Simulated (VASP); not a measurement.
# Ag: surface energy

Ag, slab, 7 atoms in the cell. PBE; PAW potentials Ag (PBE set).

Crystal: Ag, Fm-3m; Vacuum (Å): 12; k-point spacing in the plane (1/Å): 0.25; Face: (1 1 1); Atomic planes: 7; Free planes on each face: all; Starting cell: bulk cell relaxed first with the same functional.

## Input

INCAR.step1:
```
ALGO     = Normal         # electronic algorithm
EDIFF    = 1E-7           # SCF threshold, eV
ENCUT    = 380            # plane-wave cutoff, eV
GGA      = PE             # functional
ISMEAR   = 1              # smearing method
KPAR     = 4            
LASPH    = True           # aspherical terms in the spheres
LCHARG   = False          # write CHGCAR
LREAL    = False          # projectors in reciprocal space
LWAVE    = False          # write WAVECAR
NELM     = 120            # most SCF steps
PREC     = Accurate       # precision mode
SIGMA    = 0.1            # smearing width, eV
```

INCAR.step3, as INCAR.step1 but for:
```
+ DIPOL = 0.5 0.5 0.5
+ EDIFFG = -0.005
+ IBRION = 2
+ IDIPOL = 3
+ ISIF = 2
+ LDIPOL = True
+ LVACPOTAV = True
+ LVHAR = True
+ NSW = 80
```

KPOINTS.step1:
```
Automatic mesh
0
Gamma
  10 10 22
  0 0 0
```

KPOINTS.step2:
```
Automatic mesh
0
Gamma
  10 10 1
  0 0 0
```

POSCAR.step1:
```
Ag
1.0
    2.9249175840      0.0000000000      0.0000000000
   -1.4624587921      2.5330529317      0.0000000000
    1.4624587921      0.8443509772      2.3881852069
Ag
1
Direct
    0.0000000000      0.0000000000      0.0000000000
```

POSCAR.step2:
```
Ag
1.0
    2.9249175840      0.0000000000      0.0000000000
   -1.4624587921      2.5330529317      0.0000000000
    0.0000000000      0.0000000000     26.3291112393
Ag
7
Direct
    0.3333333333      0.1666666667      0.2278846386
    0.0000000000      0.5000000000      0.3185897590
    0.6666666667      0.8333333333      0.4092948795
    0.3333333334      0.1666666666      0.5000000000
    0.0000000001      0.4999999999      0.5907051205
    0.6666666668      0.8333333333      0.6814102410
    0.3333333334      0.1666666666      0.7721153614
```

Commands (each step's output is kept before the next begins):
```
cat potpaw_PBE.64/Ag/POTCAR > POTCAR
cp INCAR.step1 INCAR
cp KPOINTS.step1 KPOINTS
cp POSCAR.step1 POSCAR
mpirun -np 4 vasp_std > vasp.out
rm WAVECAR CHG
cp KPOINTS.step2 KPOINTS
cp POSCAR.step2 POSCAR
mpirun -np 4 vasp_std > vasp.out
rm WAVECAR CHG
cp INCAR.step3 INCAR
mpirun -np 4 vasp_std > vasp.out
```

## Result

- Surface energy (J/m²): 0.72
- Surface energy, atoms not relaxed (J/m²): 0.72
- Work function, upper and lower face (eV): 4.29, 4.29

Work function: 4.29 eV on both faces.

Spacings from the top against the bulk: -0.7 %, -1.2 %, -0.6 %.

VASP 6.6.1 took 382 s on 4 cores (AMD EPYC 7R43 (Zen 3)), a shared host.
